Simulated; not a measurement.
# What DFT gives for CdAg

```yaml
crystal:
  lattice:
    - [3.50579, 0.00000, 0.00000]
    - [0.00000, 3.50579, 0.00000]
    - [0.00000, 0.00000, 3.50579]
  atoms:
    - { symbol: Cd, position: [0.50000, 0.50000, 0.50000] }
    - { symbol: Ag, position: [0.00000, 0.00000, 0.00000] }
```

Method: PBE, no spin polarisation; PAW, plane waves to 420 eV, 10×10×10 Γ-centred mesh, fermi-dirac occupations (width 0.1 eV), atoms fixed.

Are the atoms at rest?

The forces vanish by the symmetry of the sites.

Is it stable against the elements?

-0.02 eV an atom against the elements' usual phases (free molecules for gases, crystals otherwise, with no correction for O₂ or N₂), too near zero to call. Relaxing would lower it.

Which element gives electrons and which takes them?

Bader charges in e: Cd +0.22, Ag -0.22. In the mean Cd gives up most and Ag takes most.

Is there a gap?

It is a metal, with about 0.59 states/eV a cell as the mean within 0.25 eV of the Fermi level.

Describe some of the short contacts.

Cd–Ag at 3.04 Å: least valence density 0.17 e/Å³ and ELF 0.17 there. Cd–Cd at 3.51 Å: least valence density 0.10 e/Å³ and ELF 0.19 there. Ag–Ag at 3.51 Å: least valence density 0.10 e/Å³ and ELF 0.16 there. Both are smooth PAW fields, read partly inside the augmentation spheres.

Origin: a known structure type with other elements, at an estimated volume, so it need not be a known compound.

Timing: the run behind this (2 atoms in its input) took 6.8 s of wall time on one thread (processor not recorded). The program was a development build.
